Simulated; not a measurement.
Theory: DFT PBE, scalar-relativistic, plane waves, PAW. Settings: cutoff 420 eV, Γ-centred meshes spaced at most about 0.3 Å⁻¹, and about 0.25 Å⁻¹ or finer for metals (2π included), Gaussian smearing. No spin polarisation.

Temperature and zero-point effects are left out.

Question: Which of these relaxed structures of Zr₂Al₃N is the lowest in energy?
A.

```xyz
6
Lattice="5.2744 0.0000 0.0000 -2.6372 4.5678 0.0000 0.0000 0.0000 6.7902" Properties=species:S:1:pos:R:3 pbc="T T T"
Zr    0.0000    0.0000    5.3000
Zr    0.0000    0.0000    1.4902
Al    2.6372    0.0000    0.0000
Al   -1.3186    2.2839    0.0000
Al    1.3186    2.2839    0.0000
N     0.0000    0.0000    3.3951
```

B.

```xyz
6
Lattice="2.6382 -6.9519 0.0000 2.6382 6.9519 0.0000 0.0000 0.0000 2.8234" Properties=species:S:1:pos:R:3 pbc="T T T"
Zr    2.6382   -2.8092    1.4117
Zr    2.6382    2.8092    1.4117
Al    2.6382    0.0000    0.0000
Al    2.6382   -5.6236    1.4117
Al    2.6382    5.6236    1.4117
N     0.0000    0.0000    0.0000
```

C.

```xyz
6
Lattice="4.5692 0.0000 0.0000 -2.2846 3.9570 0.0000 0.0000 0.0000 5.8133" Properties=species:S:1:pos:R:3 pbc="T T T"
Zr    0.0000    2.6380    3.7556
Zr    2.2846    1.3190    3.7556
Al    0.0000    2.6380    0.9375
Al    2.2846    1.3190    0.9375
Al    0.0000    0.0000    5.6645
N     0.0000    0.0000    3.7962
```

D.

```xyz
6
Lattice="5.1187 0.0000 0.0000 -2.5594 4.4329 0.0000 0.0000 0.0000 5.1295" Properties=species:S:1:pos:R:3 pbc="T T T"
Zr    0.0000    2.9553    0.0000
Zr    2.5594    1.4776    0.0000
Al    2.5594    0.0000    2.5647
Al    1.2797    2.2165    2.5647
Al   -1.2797    2.2165    2.5647
N     0.0000    0.0000    0.0000
```

E.

```xyz
6
Lattice="2.8170 0.0000 0.0000 0.0000 2.8170 0.0000 0.0000 0.0000 12.8503" Properties=species:S:1:pos:R:3 pbc="T T T"
Zr    1.4085    0.0000    2.6012
Zr    0.0000    1.4085   10.2490
Al    0.0000    0.0000    5.1782
Al    0.0000    0.0000    7.6721
Al    1.4085    1.4085    0.0000
N     1.4085    1.4085    6.4251
```

Answer: B. The next of these, A, lies 196 meV/atom higher. Forms: B Cmmm; A P6/mmm; E P-4m2; C P6mm; D P6/mmm. Counting Al or Zr atoms around N (for each partner element, those within 1.25 times its shortest distance or 1.15 times the sum of covalent radii, where it is the nearest in units of that sum or under 1.3; the shortest distance is added where it is long for a bond): B has N 4; A has N 2; E has N 8 from 2.4 Å; C has N 7; D has N 6 from 3.0 Å. All come from invented guesses.

Cells relaxed within their symmetry can be saddle points. Some types were kept out of the candidates beforehand, so the set may lack a known form.
